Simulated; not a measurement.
An input:

```yaml
crystal:
  lattice:
    - [4.0187284888, 0.0, 0.0]
    - [-2.0093642444, 3.4803209622, 0.0]
    - [0.0, 0.0, 2.4797070148]
  atoms:
    - { symbol: Co, position: [0.0, 0.0, 0.0], spin: 1.69 }
    - { symbol: Co, position: [0.3333333333, 0.6666666667, 0.5], spin: 1.746 }
    - { symbol: Co, position: [0.6666666667, 0.3333333333, 0.5], spin: 1.746 }
hamiltonian:
  xc: blyp
  pseudopotentials:
    kind: paw
    paw:
      Co: "pseudopotentials/Co.paw"
basis:
  ecutwfc: 420
  fft_grid_basis: typed
kpoints:
  mp_grid: { grid: [12, 12, 17], shift: [0, 0, 0] }
magnetization:
  spin_polarized: true
scf:
  occupations: { method: fermi_dirac, width: 0.05 }
```

Terminal output

```
Engine: dft, aarch64-unknown-linux-gnu
Pseudopotentials: kind: paw
Pseudopotential: Co, paw, valence charge 17, recommended cutoff 420 eV (normal) 
Functional definition: BLYP
  parameter beta = 0.0042
  parameter a = 0.04918
  parameter b = 0.132
  parameter c = 0.2533
  parameter d = 0.349
  exchange = b88_x(beta = beta)
  correlation = lyp_c(a = a, b = b, c = c, d = d)
Crystal: 3 atoms, lattice volume = 34.682 Å³
Basis set: ecut = 420 eV, 681 PW (Γ), exchange–correlation on 54×54×36 points (8 copies of the dense FFT grid, shifted against one another)
Bands: 34, of which v1, the nominal top of the filled ones, is band 26 counted from 1 (25 counted from 0)
Symmetry: 24 space group operations
Space group: P6/mmm (ITA 191), of the structure as read, at distance tolerance 3.3e-5 Å
Magnetic group: BNS 191.233 (UNI 1463), of the structure as read, at distance tolerance 3.3e-5 Å
k-points: 171 of 2448
Non-local potential: Co, projectors of the file, l = 0: 3, l = 1: 2, l = 2: 3, l = 3: 1
PAW form: soft (Blöchl's): semilocal exchange-correlation on the pseudo side does not see the compensation charge
PAW frozen core: Co, regenerated for the run's functional, and the local potential with it (the file was generated under x = pbe(κ = 0.804, μ = 0.2195149727645171), c = pbe(β = 0.06672455060314922))
PAW one-centre angular grid: Co, 590 points (default); XC on 64 Gauss nodes
Initial density: superposition of atomic densities (chi_scale 0.1, normalization cell)
Starting moments: Σ|m| = 5.182 μB on 3 of 3 sites
Initial wavefunctions: pseudopotential atomic-orbital guess
Functional: x = b88, c = lyp
iter 1 solved again at ethr=3.02e-3 eV; its pass at ethr=3.10e-3 eV (dr2=1.54e0 eV) is discarded
SCF iter   1: F=—  HF=-15400.572801 eV  |F-HF|=—  |Δ(HF+E_count)|=         —  Δρ=9.22e-2 (↑8.17e-3 ↓9.22e-2)  dr2=1.54e0  dr2_m=7.32e-1  M=5.268 μB ∫|m|=5.478 μB  β_m=0.30  ethr=3.02e-3  ⟨swp⟩=1.0  Hψ=53790  notcnv=0
Mixer restart at iter 1: flushing history
SCF iter   2: F=—  HF=-15400.437856 eV  |F-HF|=—  |Δ(HF+E_count)|=   1.35e-1  Δρ=4.36e-2 (↑3.18e-2 ↓4.36e-2)  dr2=6.75e-2  dr2_m=4.41e-1  M=5.251 μB ∫|m|=5.521 μB  β_m=0.43  ethr=3.02e-3  ⟨swp⟩=2.1  Hψ=16347  notcnv=0
SCF iter   3: F=—  HF=-15401.763779 eV  |F-HF|=—  |Δ(HF+E_count)|=    1.33e0  Δρ=1.61e-2 (↑1.61e-2 ↓1.61e-2)  dr2=5.89e-3  dr2_m=7.92e-2  M=5.146 μB ∫|m|=5.493 μB  β_m=0.56  ethr=1.32e-4  ⟨swp⟩=2.5  Hψ=22972  notcnv=0  defer=329
SCF iter   4: F=—  HF=-15402.482116 eV  |F-HF|=—  |Δ(HF+E_count)|=   7.18e-1  Δρ=9.50e-3 (↑9.33e-3 ↓9.50e-3)  dr2=7.60e-2  dr2_m=1.20e-3  M=5.025 μB ∫|m|=5.443 μB  β_m=0.78  ethr=1.15e-5  ⟨swp⟩=2.2  Hψ=23292  notcnv=0  defer=362
SCF iter   5: F=—  HF=-15402.588066 eV  |F-HF|=—  |Δ(HF+E_count)|=   1.06e-1  Δρ=1.19e-2 (↑5.35e-3 ↓1.19e-2)  dr2=7.46e-2  dr2_m=4.91e-3  M=4.982 μB ∫|m|=5.412 μB  β_m=0.51  ethr=1.15e-5  ⟨swp⟩=2.3  Hψ=23431  notcnv=0  defer=374
SCF iter   6: F=—  HF=-15402.584171 eV  |F-HF|=—  |Δ(HF+E_count)|=   3.90e-3  Δρ=2.27e-3 (↑1.78e-3 ↓2.27e-3)  dr2=9.57e-4  dr2_m=8.73e-4  M=4.983 μB ∫|m|=5.413 μB  β_m=0.58  ethr=1.15e-5  ⟨swp⟩=2.0  Hψ=24420  notcnv=0  defer=399
SCF iter   7: F=—  HF=-15402.587363 eV  |F-HF|=—  |Δ(HF+E_count)|=   3.19e-3  Δρ=1.32e-3 (↑1.32e-3 ↓6.25e-4)  dr2=5.36e-4  dr2_m=4.49e-5  M=4.972 μB ∫|m|=5.411 μB  β_m=0.59  ethr=1.88e-6  ⟨swp⟩=2.0  Hψ=21443  notcnv=0  defer=399
SCF iter   8: F=—  HF=-15402.587598 eV  |F-HF|=—  |Δ(HF+E_count)|=   2.35e-4  Δρ=3.89e-4 (↑1.95e-4 ↓3.89e-4)  dr2=2.22e-5  dr2_m=2.38e-5  M=4.976 μB ∫|m|=5.413 μB  β_m=0.80  ethr=1.05e-6  ⟨swp⟩=2.0  Hψ=21339  notcnv=0  defer=399
SCF iter   9: F=—  HF=-15402.587673 eV  |F-HF|=—  |Δ(HF+E_count)|=   7.47e-5  Δρ=1.08e-4 (↑6.51e-5 ↓1.08e-4)  dr2=5.90e-6  dr2_m=4.41e-7  M=4.974 μB ∫|m|=5.412 μB  β_m=0.71  ethr=4.35e-8  ⟨swp⟩=2.0  Hψ=15981  notcnv=0  defer=399
SCF iter  10: F=—  HF=-15402.587677 eV  |F-HF|=—  |Δ(HF+E_count)|=   4.51e-6  Δρ=2.80e-5 (↑7.91e-6 ↓2.80e-5)  dr2=2.22e-7  dr2_m=7.61e-8  M=4.974 μB ∫|m|=5.412 μB  β_m=0.77  ethr=1.16e-8  ⟨swp⟩=2.0  Hψ=16842  notcnv=0  defer=399
SCF iter  11: F=—  HF=-15402.587678 eV  |F-HF|=—  |Δ(HF+E_count)|=   1.33e-7  Δρ=8.41e-6 (↑1.31e-6 ↓8.41e-6)  dr2=2.85e-8  dr2_m=4.45e-9  M=4.974 μB ∫|m|=5.412 μB  β_m=0.82  ethr=4.36e-10  ⟨swp⟩=1.7  Hψ=16133  notcnv=0  defer=399
SCF iter  12: F=-15402.587678 eV  HF=-15402.587678 eV  |F-HF|=2.80e-9  |Δ(HF+E_count)|=   1.22e-8  Δρ=2.65e-6 (↑7.69e-7 ↓2.65e-6)  dr2=3.17e-9  dr2_m=4.10e-10  M=4.974 μB ∫|m|=5.412 μB  ethr=5.60e-11  ⟨swp⟩=1.0  Hψ=28935  notcnv=0
SCF 1 converged in 12 iterations: F = -15402.587678 eV  dr2 = 3.17e-9
SCF converged after 12 iterations
Magnetization: 4.9740 μB (27.9870 up, 23.0130 down)
Absolute magnetization: 5.4130 μB (∫|ρ↑−ρ↓|, with the PAW one-centre terms)
Spin contamination: 0.0829 ħ² per cell (⟨S²⟩ above its minimum at these occupations)
Per-site moments (μB) at R_I (Å): [(1.6930369289792404, 1.0228791436050002), (1.7387408192032092, 0.957088264606794), (1.7387408192032088, 0.957088264606794)]
Free energy (F): -15402.587678 eV
Harris-Foulkes:  -15402.587678 eV  (|F-HF|=2.80e-9)
Internal energy: -15402.569843 eV  (E = F + TS)
E sigma→0 (E₀):  -15402.578760 eV
Entropy (-TS):   -0.017835 eV (-5.945 meV/atom)
Fermi energy:    17.835983 eV
--- Per-component energies (eV) ---
  E_band       = -771.545005
  E_kinetic    = 1358.935692
  E_local      = -8810.579826  (includes V_loc(G=0)·N_el)
  E_nonlocal   = 1363.485845
  E_hartree    = 3696.004043
  E_xc         = -470.694479
  E_vxc        = -605.264258  (∫ρ·V_xc dr)
  E_paw        = -4580.325185  (= ΣΔE_a)
  E_vpaw       = -1470.132251  (= ΣTr[D̂ρ^β])
  E_aug_tail   = 0.000154  (compensation charges beyond the density's cutoff)
  E_ewald      = -7959.417357
  E_core_change = 0.021271  (= ΣΔE_core)
  E_smearing   = -0.017835  (= −TS)
  E_closure    = -0.000000  (closes the sum)
  Σ components = -15402.587678   (vs F -15402.587678, Δ=0.00e0)
```

Time and hardware: the run behind this (3 atoms in its input) took 21 s of wall time on 2 threads (processor not recorded). The program was a development build.
